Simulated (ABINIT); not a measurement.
# AgAu (P4/mmm) in ABINIT: reference runs

Reference runs on AgAu: the cell as given and a disturbed copy.

All numbers are computed with ABINIT 10.8.3 (patched build); they aren't measurements. Logs are shortened: lines on timing, memory, paths and dates and some standing lists are left out, and cuts for length are marked. The log counts tension as positive stress, the text compression.

**1. The crystal as given**

It takes space group P4/mmm (No. 123, tetragonal). Conventional cell: a = 3.057 Å, b = 3.057 Å, c = 4.295 Å, α = 90.00°, β = 90.00°, γ = 90.00°. Ag (site symmetry 4/mmm) is surrounded by 8 Au at 3.05 Å and 4 Ag at 3.06 Å. Au (site symmetry 4/mmm) is surrounded by 8 Ag at 3.05 Å and 4 Au at 3.06 Å.

The cell was built by a generator and needn't be a form met in nature.

**2. Single point, PBE**

run.abi

```
pp_dirpath "./"
pseudos "Ag.GGA_PBE-JTH.xml, Au.GGA_PBE-JTH.xml"

acell 3*1.0
rprim
     5.7776114636     0.0000000000     0.0000000000
     0.0000000000     5.7776114636     0.0000000000
     0.0000000000     0.0000000000     8.1169273572
ntypat 2
znucl 47 79
natom 2
typat 1 2
xred
     0.0000000000     0.0000000000     0.0000000000
     0.5000000000     0.5000000000     0.5000000000

ecut 20.0
pawecutdg 40.0
pawxcdev 0

kptopt 1
ngkpt 9 9 6
nshiftk 1
shiftk 0.0 0.0 0.0

ixc 11

nband 15
occopt 3
tsmear 0.05 eV

nstep 100
tolvrs 1.0e-9

iomode 3
prtwf 0
prtden 0
prteig 0
prtebands 0
enunit 1
```

Potentials or basis: JTH PAW PBE v2.0.

Run with:

```
$ abinit run.abi > log 2>&1
```

run.abo:

```text
.Version 10.8.3 of ABINIT
 Symmetries : space group P4/m m m (#123); Bravais tP (primitive tetrag.)
================================================================================
 Values of the parameters that define the memory need of the present run
     intxc =       0    ionmov =       0      iscf =      17    lmnmax =      18
     lnmax =       6     mgfft =      36  mpssoang =       3    mqgrid =    3001
     natom =       2  nloc_mem =       2    nspden =       1   nspinor =       1
    nsppol =       1      nsym =      16    n1xccc =       1    ntypat =       2
    occopt =       3   xclevel =       2
       mpw =        1180          nfft =       20736          nkpt =          60
 PAW method is used; the additional fine FFT grid is defined by:
   mgfftf=        48    nfftf =     62208
================================================================================
================================================================================

--------------------------------------------------------------------------------
------------- Echo of variables that govern the present computation ------------
--------------------------------------------------------------------------------
 -outvars: echo values of preprocessed input variables --------
            acell      1.0000000000E+00  1.0000000000E+00  1.0000000000E+00 Bohr
              amu      1.07868200E+02  1.96966540E+02
             ecut      2.00000000E+01 Hartree
           enunit           1
                       outvar_i_n : Printing only first  50 k-points.
              ixc          11
                       outvar_i_n : Printing only first  50 k-points.
         kptrlatt        9    0    0      0    9    0      0    0    6
          kptrlen      4.87015641E+01
            natom           2
            nband          15
            ngfft          24      24      36
          ngfftdg          36      36      48
             nkpt          60
            nstep         100
             nsym          16
           ntypat           2
                       prtocc : prtvol=0, do not print more k-points.
           occopt           3
        pawecutdg      4.00000000E+01 Hartree
         pawxcdev           0
           prtden           0
        prtebands           0
           prteig           0
            prtwf           0
            rprim      5.7776114636E+00  0.0000000000E+00  0.0000000000E+00
                       0.0000000000E+00  5.7776114636E+00  0.0000000000E+00
                       0.0000000000E+00  0.0000000000E+00  8.1169273572E+00
          spgroup         123
           tolvrs      1.00000000E-09
           tsmear      1.83746611E-03 Hartree
            typat      1  2
           useylm           1
                       outvars : Printing only first  50 k-points.
           xangst      0.0000000000E+00  0.0000000000E+00  0.0000000000E+00
                       1.5286901590E+00  1.5286901590E+00  2.1476464885E+00
            xcart      0.0000000000E+00  0.0000000000E+00  0.0000000000E+00
                       2.8888057318E+00  2.8888057318E+00  4.0584636786E+00
             xred      0.0000000000E+00  0.0000000000E+00  0.0000000000E+00
                       5.0000000000E-01  5.0000000000E-01  5.0000000000E-01
            znucl       47.00000   79.00000

================================================================================

 chkinp: Checking input parameters for consistency.

================================================================================
== DATASET  1 ==================================================================

--- !DatasetInfo
iteration_state: {dtset: 1, }
dimensions: {natom: 2, nkpt: 60, mband: 15, nsppol: 1, nspinor: 1, nspden: 1, mpw: 1180, }
cutoff_energies: {ecut:  20.0, pawecutdg:  40.0, }
electrons: {nelect:   2.20000000E+01, charge:   0.00000000E+00, occopt:   3.00000000E+00, tsmear:   1.83746611E-03, }
meta: {optdriver: 0, ionmov: 0, optcell: 0, iscf: 17, paral_kgb: 0, }
...

 Exchange-correlation functional for the present dataset will be:
  GGA: Perdew-Burke-Ernzerhof functional - ixc=11
  J.P.Perdew, K.Burke, M.Ernzerhof, PRL 77, 3865 (1996)

 Real(R)+Recip(G) space primitive vectors, cartesian coordinates (Bohr,Bohr^-1):
 R(1)=  5.7776115  0.0000000  0.0000000  G(1)=  0.1730819  0.0000000  0.0000000
 R(2)=  0.0000000  5.7776115  0.0000000  G(2)=  0.0000000  0.1730819  0.0000000
 R(3)=  0.0000000  0.0000000  8.1169274  G(3)=  0.0000000  0.0000000  0.1231993
 Unit cell volume ucvol=  2.7094948E+02 bohr^3
 Angles (23,13,12)=  9.00000000E+01  9.00000000E+01  9.00000000E+01 degrees

 Coarse grid specifications (used for wave-functions):

 getcut: wavevector=  0.0000  0.0000  0.0000  ngfft=  24  24  36
         ecut(hartree)=     20.000   => boxcut(ratio)=   2.06340

 Fine grid specifications (used for densities):
[... 49 lines left out ...]
 ETOT 17  -72.376111970885    -6.693E-09 4.447E-05 1.813E-06
 ETOT 18  -72.376111965673     5.212E-09 3.919E-05 2.342E-08
 ETOT 19  -72.376111966731    -1.058E-09 3.491E-05 2.109E-07
 ETOT 20  -72.376111966443     2.879E-10 3.027E-05 1.188E-07
 ETOT 21  -72.376111966147     2.964E-10 2.668E-05 5.828E-09
 ETOT 22  -72.376111966191    -4.468E-11 2.285E-05 9.380E-10

 At SCF step   22       nres2   =  9.38E-10 < tolvrs=  1.00E-09 =>converged.

 Cartesian components of stress tensor (hartree/bohr^3)
  sigma(1 1)=  3.33921611E-04  sigma(3 2)=  0.00000000E+00
  sigma(2 2)=  3.33921611E-04  sigma(3 1)=  0.00000000E+00
  sigma(3 3)=  2.96744261E-04  sigma(2 1)=  0.00000000E+00

--- !ResultsGS
iteration_state: {dtset: 1, }
comment   : Summary of ground state results
lattice_vectors:
- [  5.7776115,   0.0000000,   0.0000000, ]
- [  0.0000000,   5.7776115,   0.0000000, ]
- [  0.0000000,   0.0000000,   8.1169274, ]
lattice_lengths: [   5.77761,    5.77761,    8.11693, ]
lattice_angles: [ 90.000,  90.000,  90.000, ] # degrees, (23, 13, 12)
lattice_volume:   2.7094948E+02
convergence: {deltae: -4.468E-11, res2:  9.380E-10, residm:  2.285E-05, diffor: null, }
etotal    :  -7.23761120E+01
entropy   :   0.00000000E+00
fermie    :   1.46079463E-01
cartesian_stress_tensor: # hartree/bohr^3
- [  3.33921611E-04,   0.00000000E+00,   0.00000000E+00, ]
- [  0.00000000E+00,   3.33921611E-04,   0.00000000E+00, ]
- [  0.00000000E+00,   0.00000000E+00,   2.96744261E-04, ]
pressure_GPa:  -9.4597E+00
xred      :
- [  0.0000E+00,   0.0000E+00,   0.0000E+00, Ag]
- [  5.0000E-01,   5.0000E-01,   5.0000E-01, Au]
cartesian_forces: # hartree/bohr
- [ -0.00000000E+00,  -0.00000000E+00,  -0.00000000E+00, ]
- [ -0.00000000E+00,  -0.00000000E+00,  -0.00000000E+00, ]
force_length_stats: {min:   0.00000000E+00, max:   0.00000000E+00, mean:   0.00000000E+00, }
...

 Integrated electronic density in atomic spheres:
 ------------------------------------------------
 Atom  Sphere_radius  Integrated_density
    1        2.51516          9.67257489
    2        2.50870          9.35836054

================================================================================

 ----iterations are completed or convergence reached----

 Mean square residual over all n,k,spin=   51.842E-09; max=  22.853E-06
 reduced coordinates (array xred) for    2 atoms
       0.000000000000      0.000000000000      0.000000000000
       0.500000000000      0.500000000000      0.500000000000
 rms dE/dt=  0.0000E+00; max dE/dt=  0.0000E+00; dE/dt below (all hartree)
    1       0.000000000000      0.000000000000      0.000000000000
    2       0.000000000000      0.000000000000      0.000000000000

 cartesian coordinates (angstrom) at end:
    1      0.00000000000000     0.00000000000000     0.00000000000000
    2      1.52869015895744     1.52869015895744     2.14764648853569

 cartesian forces (hartree/bohr) at end:
    1     -0.00000000000000    -0.00000000000000    -0.00000000000000
    2     -0.00000000000000    -0.00000000000000    -0.00000000000000
 frms,max,avg= 0.0000000E+00 0.0000000E+00   0.000E+00  0.000E+00  0.000E+00 h/b

 cartesian forces (eV/Angstrom) at end:
    1     -0.00000000000000    -0.00000000000000    -0.00000000000000
    2     -0.00000000000000    -0.00000000000000    -0.00000000000000
 frms,max,avg= 0.0000000E+00 0.0000000E+00   0.000E+00  0.000E+00  0.000E+00 e/A
 length scales=  1.000000000000  1.000000000000  1.000000000000 bohr
              =  0.529177210544  0.529177210544  0.529177210544 angstroms
 Fermi (or HOMO) energy (eV) =   3.97502   Average Vxc (eV)= -11.15427
 Eigenvalues (   eV  ) for nkpt=  60  k points:
 kpt#   1, nband= 15, wtk=  0.00206, kpt=  0.0000  0.0000  0.0000 (reduced coord)
  -3.53680   -1.53706   -1.41998   -0.12197   -0.12197   -0.07403    0.68229    0.86133
   1.73603    1.83830    1.83830    5.68733    9.29606   13.70826   13.70826
 prteigrs : prtvol=0 or 1, do not print more k-points.

--- !EnergyTerms
iteration_state     : {dtset: 1, }
comment             : Components of total free energy in Hartree
kinetic             :  1.90702412120411E+01
hartree             :  1.14326171620053E+01
xc                  : -1.51253619779782E+01
Ewald energy        : -6.80464163879816E+01
psp_core            :  6.14166170340888E+00
local_psp           : -3.36890603016686E+01
PAW spherical_terms :  7.84043034528950E+00
internal            : -7.23758882448836E+01
'-kT*entropy'       : -2.62983329043243E-04
total_energy        : -7.23761512282126E+01
total_energy_eV     : -1.96945540606843E+03
...

--- !EnergyTermsDC
iteration_state     : {dtset: 1, }
comment             : '"Double-counting" decomposition of free energy'
band_energy         :  2.33171451580853E-01
Ewald energy        : -6.80464163879816E+01
psp_core            :  6.14166170340888E+00
xc_dc               : -1.92927459404055E+01
PAW spherical_terms :  8.58848019053512E+00
internal            : -7.23758489828623E+01
'-kT*entropy'       : -2.62983329043243E-04
total_energy_dc     : -7.23761119661913E+01
total_energy_dc_eV  : -1.96945433769440E+03
...

--- !EnergyTermsWithPAWCore
iteration_state     : {dtset: 1, }
comment             : 'Components of total free energy, including PAW core contributions'
Total energy        : -2.43281227107150E+04
Total energy DC     : -2.43281226714530E+04
Total energy (eV)   : -6.62001943720888E+05
Total energy DC (eV): -6.62001942652513E+05
...

 Cartesian components of stress tensor (hartree/bohr^3)
  sigma(1 1)=  3.33921611E-04  sigma(3 2)=  0.00000000E+00
  sigma(2 2)=  3.33921611E-04  sigma(3 1)=  0.00000000E+00
  sigma(3 3)=  2.96744261E-04  sigma(2 1)=  0.00000000E+00

-Cartesian components of stress tensor (GPa)         [Pressure= -9.4597E+00 GPa]
- sigma(1 1)=  9.82431298E+00  sigma(3 2)=  0.00000000E+00
- sigma(2 2)=  9.82431298E+00  sigma(3 1)=  0.00000000E+00
- sigma(3 3)=  8.73051759E+00  sigma(2 1)=  0.00000000E+00

== END DATASET(S) ==============================================================
================================================================================

 -outvars: echo values of variables after computation  --------
            acell      1.0000000000E+00  1.0000000000E+00  1.0000000000E+00 Bohr
           etotal     -7.2376111966E+01
            fcart     -0.0000000000E+00 -0.0000000000E+00 -0.0000000000E+00
                      -0.0000000000E+00 -0.0000000000E+00 -0.0000000000E+00
            rprim      5.7776114636E+00  0.0000000000E+00  0.0000000000E+00
                       0.0000000000E+00  5.7776114636E+00  0.0000000000E+00
                       0.0000000000E+00  0.0000000000E+00  8.1169273572E+00
           strten      3.3392161095E-04  3.3392161095E-04  2.9674426130E-04
                       0.0000000000E+00  0.0000000000E+00  0.0000000000E+00
           xangst      0.0000000000E+00  0.0000000000E+00  0.0000000000E+00
                       1.5286901590E+00  1.5286901590E+00  2.1476464885E+00
             xred      0.0000000000E+00  0.0000000000E+00  0.0000000000E+00
                       5.0000000000E-01  5.0000000000E-01  5.0000000000E-01
 Calculation completed.
```

Run time: 59 s. Hardware: 1 thread of Arm Neoverse V1, shared host; peak memory 0.12 GiB.

What came out:

```yaml
Free_energy: -1969.4543 eV
Pressure: -9.5 GPa
Band_gap_on_the_k_mesh: none (metal or under the smearing width)
Valence_electrons_inside_the_program's_atomic_spheres: Ag 9.67; Au 9.36
```

Levels at points of the mesh, in eV from the Fermi level:
| k point | band 9 | band 10 | band 11 | band 12 | band 13 | band 14 |
| --- | --- | --- | --- | --- | --- | --- |
| (0.00, 0.00, 0.00) | -2.24 | -2.14 | -2.14 | 1.71 | 5.32 | 9.73 |
| (0.00, 0.00, 0.50) | -3.16 | -2.99 | -2.99 | -2.39 | 13.10 | 13.10 |

**3. Single point, PBE**

run.py

```python
import json, os
import numpy as np
from ase.units import GPa
from ase.calculators.abinit import Abinit, AbinitProfile
from ase import Atoms

atoms = Atoms(['Ag', 'Au'],
              cell=[[3.05738032, 0.0, 0.0], [0.0, 3.05738032, 0.0], [0.0, 0.0, 4.29529298]],
              scaled_positions=[[0.0, 0.0, 0.0], [0.5, 0.5, 0.5]],
              pbc=True)

profile = AbinitProfile(command='abinit', pp_paths=[os.path.abspath('pseudos')])
params = dict(
    pps='pawxml', xc='PBE',
    ecut=544.2277,
    pawecutdg=1088.4554,
    pawxcdev=0,
    kptopt=1,
    ngkpt=[9, 9, 6],
    nshiftk=1,
    shiftk=[0.0, 0.0, 0.0],
    ixc=11,
    nband=15,
    occopt=3,
    tsmear=0.05,
    nstep=100,
    tolvrs=1e-09,
    prtwf=0,
    prtden=0,
)

atoms.calc = Abinit(profile=profile, directory='run', **params)
energy = atoms.get_potential_energy()
forces = atoms.get_forces()
stress = atoms.get_stress()
print(f'energy {energy:.6f} eV')
print('forces (eV/A)')
print(np.round(forces, 5))
print('stress (GPa, Voigt, tension positive)', np.round(stress / GPa, 4))
json.dump(dict(energy=energy, forces=forces.tolist(), stress=stress.tolist(), cell=atoms.cell.tolist(), frac=atoms.get_scaled_positions(wrap=False).tolist()), open('results.json', 'w'))
```

Potentials or basis: JTH PAW PBE v2.0.

Run with:

```
$ python run.py
```

Standard output:

```text
energy -1969.455393 eV
forces (eV/A)
[[-0. -0. -0.]
 [-0. -0. -0.]]
stress (GPa, Voigt, tension positive) [9.8243 9.8243 8.7305 0.     0.     0.    ]
```

abinit.in:

```text
ecut 544.2277 eV
ixc 11
kptopt 1
natom 2
nband 15
ngkpt
9 9 6
nshiftk 1
nsppol 1
nstep 100
occopt 3
pawecutdg 1088.4554 eV
pawxcdev 0
prtden 0
prtwf 0
shiftk
0.0 0.0 0.0
tolvrs 1e-09
tsmear 0.05 eV
#Definition of the unit cell
acell
1.00000000000000 1.00000000000000 1.00000000000000 Angstrom
rprim
3.05738032000000 0.00000000000000 0.00000000000000
0.00000000000000 3.05738032000000 0.00000000000000
0.00000000000000 0.00000000000000 4.29529298000000
chkprim 0 # Allow non-primitive cells
#Definition of the atom types
ntypat 2
znucl 47 79
#Enumerate different atomic species
typat
 1 2
pseudos "./pseudos/Ag.GGA_PBE-JTH.xml,
./pseudos/Au.GGA_PBE-JTH.xml"
#Definition of the atoms
xcart
0.00000000000000 0.00000000000000 0.00000000000000
2.88880573366183 2.88880573366183 4.05846368121498
chkexit 1 # abinit.exit file in the running directory terminates after the current SCF
```

abinit.abo:

```text
.Version 10.8.3 of ABINIT
 Symmetries : space group P4/m m m (#123); Bravais tP (primitive tetrag.)
================================================================================
 Values of the parameters that define the memory need of the present run
     intxc =       0    ionmov =       0      iscf =      17    lmnmax =      18
     lnmax =       6     mgfft =      36  mpssoang =       3    mqgrid =    3001
     natom =       2  nloc_mem =       2    nspden =       1   nspinor =       1
    nsppol =       1      nsym =      16    n1xccc =       1    ntypat =       2
    occopt =       3   xclevel =       2
       mpw =        1180          nfft =       20736          nkpt =          60
 PAW method is used; the additional fine FFT grid is defined by:
   mgfftf=        48    nfftf =     62208
================================================================================
================================================================================

--------------------------------------------------------------------------------
------------- Echo of variables that govern the present computation ------------
--------------------------------------------------------------------------------
 -outvars: echo values of preprocessed input variables --------
            acell      1.8897261259E+00  1.8897261259E+00  1.8897261259E+00 Bohr
              amu      1.07868200E+02  1.96966540E+02
          chkexit           1
          chkprim           0
             ecut      1.99999991E+01 Hartree
                       outvar_i_n : Printing only first  50 k-points.
              ixc          11
[... 224 lines left out ...]
internal            : -7.23758489826883E+01
'-kT*entropy'       : -2.62983324928136E-04
total_energy_dc     : -7.23761119660133E+01
total_energy_dc_eV  : -1.96945433768955E+03
...

--- !EnergyTermsWithPAWCore
iteration_state     : {dtset: 1, }
comment             : 'Components of total free energy, including PAW core contributions'
Total energy        : -2.43281227102328E+04
Total energy DC     : -2.43281226714528E+04
Total energy (eV)   : -6.62001943707767E+05
Total energy DC (eV): -6.62001942652509E+05
...

 Cartesian components of stress tensor (hartree/bohr^3)
  sigma(1 1)=  3.33921808E-04  sigma(3 2)=  0.00000000E+00
  sigma(2 2)=  3.33921808E-04  sigma(3 1)=  0.00000000E+00
  sigma(3 3)=  2.96744503E-04  sigma(2 1)=  0.00000000E+00

-Cartesian components of stress tensor (GPa)         [Pressure= -9.4597E+00 GPa]
- sigma(1 1)=  9.82431877E+00  sigma(3 2)=  0.00000000E+00
- sigma(2 2)=  9.82431877E+00  sigma(3 1)=  0.00000000E+00
- sigma(3 3)=  8.73052469E+00  sigma(2 1)=  0.00000000E+00

== END DATASET(S) ==============================================================
================================================================================

 -outvars: echo values of variables after computation  --------
            acell      1.8897261259E+00  1.8897261259E+00  1.8897261259E+00 Bohr
           etotal     -7.2376111966E+01
            fcart     -0.0000000000E+00 -0.0000000000E+00 -0.0000000000E+00
                      -0.0000000000E+00 -0.0000000000E+00 -0.0000000000E+00
            rprim      3.0573803200E+00  0.0000000000E+00  0.0000000000E+00
                       0.0000000000E+00  3.0573803200E+00  0.0000000000E+00
                       0.0000000000E+00  0.0000000000E+00  4.2952929800E+00
           strten      3.3392180785E-04  3.3392180785E-04  2.9674450270E-04
                       0.0000000000E+00  0.0000000000E+00  0.0000000000E+00
           xangst      0.0000000000E+00  0.0000000000E+00  0.0000000000E+00
                       1.5286901600E+00  1.5286901600E+00  2.1476464900E+00
             xred      0.0000000000E+00  0.0000000000E+00  0.0000000000E+00
                       5.0000000000E-01  5.0000000000E-01  5.0000000000E-01
 Calculation completed.
```

It took 61 s on 1 thread of Arm Neoverse V1, shared host; peak memory 0.13 GiB.

Results:

| Item | Value |
| --- | --- |
| Free energy | -1969.4543 eV |
| Pressure | -9.5 GPa |
| Band gap on the k mesh | none (metal or under the smearing width) |
| Valence electrons inside the program's atomic spheres | Ag 9.67; Au 9.36 |

Spin-orbit coupling is left out, which matters for the levels of Au.

[end of part 1 of 2]
